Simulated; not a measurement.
## Ti4Ge3: a bulk modulus from differences

The cell was found from a proposed guess, not taken from experiment.

These are results of DFT PBE, scalar-relativistic, plane waves, PAW, not measurements. Plane waves to 420 eV, a 6×6×6 mesh through Γ for the 14-atom cell and 0.10 eV Gaussian smearing; no spin polarisation.

Space group I-43d (No. 220). a = 7.728 Å, b = 7.728 Å, c = 7.728 Å, α = 90.00°, β = 90.00°, γ = 90.00°
```tsv
atom	site	symmetry	x	y	z
Ti	16c	.3.	0.1772	0.6772	0.8228
Ge	12a	-4..	0.0000	0.2500	0.3750
```

The cell was set to several volumes, with shape and atoms relaxed at each where symmetry leaves them free. Pressure is positive in compression, and energies count from the lowest row. No row has a gap on its mesh.

```
row  V (Å³/atom)  P (GPa)  ΔE (meV/atom)
  1       14.505    21.04          116.0
  2       14.999        ?              ?
  3       15.494     8.88           25.8
  4       15.988     4.09            6.1
  5       16.483     0.00            0.0
  6       16.977    -3.50            5.6
  7       17.472    -6.48           21.2
  8       18.131    -9.79           55.0
```

Question: Find B = −V·ΔP/ΔV from rows 4 and 6 and from rows 1 and 3, and from the two its slope B′ and its value B0 at zero pressure.

Answer: Rows 4 and 6 give −(15.988 + 16.977)/2 × (-3.50 − (4.09))/(16.977 − 15.988) = 126.5 GPa at a mean pressure of 0.29 GPa. Rows 1 and 3 give −(14.505 + 15.494)/2 × (8.88 − (21.04))/(15.494 − 14.505) = 184.4 GPa at a mean pressure of 14.96 GPa. So B′ = (184.4 − 126.5)/(14.96 − (0.29)) = 3.95 and B0 = 126.5 − 3.95 × (0.29) = 125.4 GPa. A third-order Birch–Murnaghan fit to all the energies gives B0 = 125.9 GPa and B′ = 4.2.

Question: Estimate the pressure and energy of row 2.

Answer: From row 5, V0 = 16.483 × (1 + (0.00)/125.4) = 16.483 Å³/atom. Murnaghan's form P = (B0/B′)·[(V0/V)^B′ − 1] gives (125.4/3.95) × [(16.483/14.999)^3.95 − 1] = 14.34 GPa; the computed pressure is 14.48 GPa, so the estimate is off by -0.14 GPa. The work of compression from row 3, with the mean of the two pressures, gives ΔE = 25.8 + (14.34 + 8.88)/2 × (15.494 − 14.999)/160.2 × 1000 = 61.7 meV/atom (1 eV/Å³ = 160.2 GPa); the computed value is 61.6 meV/atom.

All volumes keep the k mesh of the relaxed cell. A later test with randomly moved atoms came back to the same energy, though modes that don't fit the test's cell weren't probed.

Wall time of the runs with 14 atoms in the input, where recorded: PBE relaxation (7 runs), 66 to 96 s each; PBE cell relaxation (2 runs), 48 s to 2.7 min each. They ran on one thread of Intel Xeon at 2.7 GHz. Launch command: `dft run input.yaml --threads 1 --pin off --max-ram 2560MiB --backend cpu --events-out ev --progress --plain --runs-dir out`. The times give a sense of scale, and aren't a controlled comparison. The hosts were shared, so the times are rough. The program was a development build.
